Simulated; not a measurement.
Theory: DFT PBE, scalar-relativistic, plane waves, PAW. Settings: cutoff 420 eV, Γ-centred meshes spaced at most about 0.3 Å⁻¹, and about 0.25 Å⁻¹ or finer for metals (2π included), Gaussian smearing. No spin polarisation in the final relaxations.

Temperature and zero-point effects are left out.

Two relaxed structures of HfB5:

1.

```
CELL_PARAMETERS angstrom
4.33066 0.00000 0.00000
-2.16533 3.75046 0.00000
0.00000 0.00000 2.94236
ATOMIC_POSITIONS crystal
Hf 0.00000 0.00000 0.00000
B 0.33333 0.66667 0.00000
B 0.66667 0.33333 0.00000
B 0.50000 0.00000 0.50000
B 0.50000 0.50000 0.50000
B 0.00000 0.50000 0.50000
```

2.

```
CELL_PARAMETERS angstrom
0.00000 2.96851 2.96851
2.96851 0.00000 2.96851
2.96851 2.96851 0.00000
ATOMIC_POSITIONS crystal
Hf 0.00000 0.00000 0.00000
B 0.25000 0.25000 0.25000
B 0.60872 0.60872 0.60872
B 0.17383 0.60872 0.60872
B 0.60872 0.17383 0.60872
B 0.60872 0.60872 0.17383
```

Problem. Which is lower in energy, and by how much?

Solution. Cell 1 is lower, by 0.33 eV/atom. Cell 1 has the CaCu5 type, space group P6/mmm (No. 191), 8.0 Å³/atom and no gap on its mesh; cell 2 has space group F-43m (No. 216), 8.7 Å³/atom and no gap. Counting B atoms around Hf (those within 1.25 times the shortest such distance or 1.15 times the sum of covalent radii), cell 1 has Hf 18 and cell 2 has Hf 16. Cell 1 holds B–B bonds in all directions (shortest 1.93 Å); cell 2 holds B–B units of three or more atoms (shortest 1.83 Å). The denser one is the lower, and pressure would at first widen the difference. Even the lower one lies +0.47 eV/atom against the reference forms of the elements (uncorrected), so neither is stable at this level. In cell 1, Hf is surrounded by 18 B at 2.50–2.62 Å and 2 Hf at 2.94 Å; around B on a site of symmetry -6m2 lie 6 B at 1.93 Å, 3 Hf at 2.50 Å and 3 B at 2.50 Å; B on a site of symmetry mmm is surrounded by 4 B at 1.93 Å, 4 B at 2.17 Å and 4 Hf at 2.62 Å. In cell 2, Hf has 16 B at 2.50–2.57 Å; around B on a site of symmetry -43m lie 12 B at 2.44 Å and 4 Hf at 2.57 Å; B on a site of symmetry 3m has 3 B at 1.83 Å, 6 B at 2.37–2.44 Å and 3 Hf at 2.50 Å. Both come from invented guesses. A third cell relaxed alike, in P-6m2, lies 0.59 eV/atom below the lower of the two.

These runs have no spin–orbit coupling, which can matter for Hf. A magnetic state wasn't ruled out in cells without spin, among them P6/mmm, F-43m. Cells relaxed within their symmetry can be saddle points.

The CaCu5-type cell wins even though its shortest B–B contact is longer, 1.93 Å against 1.83 Å, so the ordering doesn't follow the strength of the closest pair. More probably it reflects connectivity: cell 1 spreads its bonding electrons over a continuous three-dimensional boron network, while cell 2 concentrates them in compact B4 tetrahedra with only weak contacts between them. Hf–B distances start at 2.50 Å in both, which makes the boron sublattice the likelier source of the difference.

Both arrangements are typical of intermetallics, where packing and size ratio count for more than directional bonds. Boron, short of electrons but strongly covalent, favours tighter multicentre frameworks such as the sheets and cages of known metal borides. The 1.83 Å contact in cell 2 is ordinary for a B–B bond, close to that in HfB2, while 1.93 Å in cell 1 is somewhat long, so stretched bonds alone don't explain why both cells lie above the elements. The P-6m2 cell falls below that reference, so the composition itself isn't to blame, but this doesn't establish stability against decomposition into HfB2 and boron.

Run times: 3 of the runs behind this (PBE cell relaxation; inputs of 6 atoms) took 43 to 46 s of wall time each, on one thread of Intel Xeon Platinum 8488C (Sapphire Rapids). Launch command: `dft run input.yaml --threads 1 --pin off --max-ram 2560MiB --backend cpu --events-out ev --progress --plain --runs-dir out`. The hosts were shared, so the times are rough. The program was a development build.
